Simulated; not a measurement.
Level of theory: DFT PBE, scalar-relativistic, plane waves, PAW. Settings: cutoff 420 eV, Γ-centred meshes spaced at most about 0.3 Å⁻¹, and about 0.25 Å⁻¹ or finer for metals (2π included), Gaussian smearing. No spin polarisation.

Each guess is relaxed in cell and atoms at zero pressure, on a coarse mesh first where it starts far from rest and then on a converged one. The steps can't lower the symmetry of the start, but it can rise. Energies are static (0 K, no zero-point motion).

Two unrelaxed guesses for Tl2F:

Guess 1.

```yaml
crystal:
  lattice:
    - [5.55291, 0.00000, 0.00000]
    - [0.00000, 5.55291, 0.00000]
    - [0.00000, 0.00000, 5.55291]
  atoms:
    - { symbol: Tl, position: [0.75000, 0.75000, 0.75000] }
    - { symbol: Tl, position: [0.25000, 0.25000, 0.75000] }
    - { symbol: Tl, position: [0.25000, 0.75000, 0.25000] }
    - { symbol: Tl, position: [0.75000, 0.25000, 0.25000] }
    - { symbol: F, position: [0.00000, 0.00000, 0.00000] }
    - { symbol: F, position: [0.50000, 0.50000, 0.50000] }
```

Guess 2.

```yaml
crystal:
  lattice:
    - [3.47751, 0.00000, 0.00000]
    - [-1.73875, 3.01161, 0.00000]
    - [0.00000, 0.00000, 7.19257]
  atoms:
    - { symbol: Tl, position: [0.00000, 0.00000, 0.25541] }
    - { symbol: Tl, position: [0.00000, 0.00000, 0.74459] }
    - { symbol: F, position: [0.00000, 0.00000, 0.00000] }
```

Question: Where do they end, and which end is lower?

Answer: Guess 2 ends lower, by 46 meV/atom. Guess 1: Pn-3m at 28.5 Å³/atom → Pn-3m (cuprite type) at 34.4 Å³/atom; Guess 2: P6/mmm at 25.1 Å³/atom → P6/mmm at 29.7 Å³/atom. Counting F atoms around Tl (those within 1.25 times the shortest such distance or 1.15 times the sum of covalent radii, 1.27 where that leaves under three; the shortest distance is added where it exceeds 1.18 times the sum of covalent radii), the end of guess 1 has Tl 2 from 2.6 Å and the end of guess 2 has Tl 1. End of guess 1. Conventional cell: a = 5.908 Å. Tl is surrounded by 2 F at 2.56 Å and 12 Tl at 4.18 Å; F is surrounded by 4 Tl at 2.56 Å. End of guess 2. Conventional cell: a = 3.580 Å, c = 8.027 Å. Tl is surrounded by 1 F at 2.29 Å and 7 Tl at 3.44–3.58 Å; F is surrounded by 2 Tl at 2.29 Å.

Ends held by symmetry can be saddle points. Neither end is the lowest form computed: that has space group P4/mmm (No. 123) and lies 52 meV/atom below the better end. Spin–orbit coupling, which can matter for Tl, is left out. In P6/mmm an odd number of electrons in the primitive cell allows no gap without spin; a larger cell or a magnetic state could open one. Some types were kept out of the candidates beforehand, so the set may lack a known form.
